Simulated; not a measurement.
**TlI (F-43m) at 4 levels of theory**

One geometry, relaxed with PBE; plane waves with PAW potentials, scalar-relativistic. No spin polarisation. Gaps are the least over mesh and band path; pressure is positive in compression, and isn't given for hybrids.

```
Tl I
1.0
     0.00000    3.97389    3.97389
     3.97389    0.00000    3.97389
     3.97389    3.97389    0.00000
Tl I
1 1
Direct
  0.00000 0.00000 0.00000
  0.25000 0.25000 0.25000
```

```json
{"level": "PBE", "cutoff (eV)": "420", "k mesh": "6×6×6", "gap (eV)": "2.67", "pressure (GPa)": "0.0"}
{"level": "r2SCAN", "cutoff (eV)": "500", "k mesh": "6×6×6", "gap (eV)": "3.00", "pressure (GPa)": "-0.2"}
{"level": "HSE06", "cutoff (eV)": "420", "k mesh": "4×4×4", "gap (eV)": "3.37", "pressure (GPa)": "-"}
{"level": "LDA", "cutoff (eV)": "420", "k mesh": "6×6×6", "gap (eV)": "2.49", "pressure (GPa)": "-1.4"}
```

Spin-orbit coupling matters for the bands of heavy elements and is left out.

Another cell of TlI relaxed alike, in P-6m2, lies 50 meV/atom lower, so this cell isn't the stable form at this level.

The structure comes from a generated guess; another structure or a mixture of phases may lie lower.

Wall-clock times with 2 atoms in the input, where recorded: PBE cell relaxation (2 runs), 11 to 17 s each; LDA single point, 29 s; PBE single point, 30 s; r2SCAN single point, 48 s; HSE06 single point, 5.3 min. They ran on one thread of Arm Neoverse V1. This isn't a like-for-like benchmark. The hosts were shared with other jobs. The program was a development build.
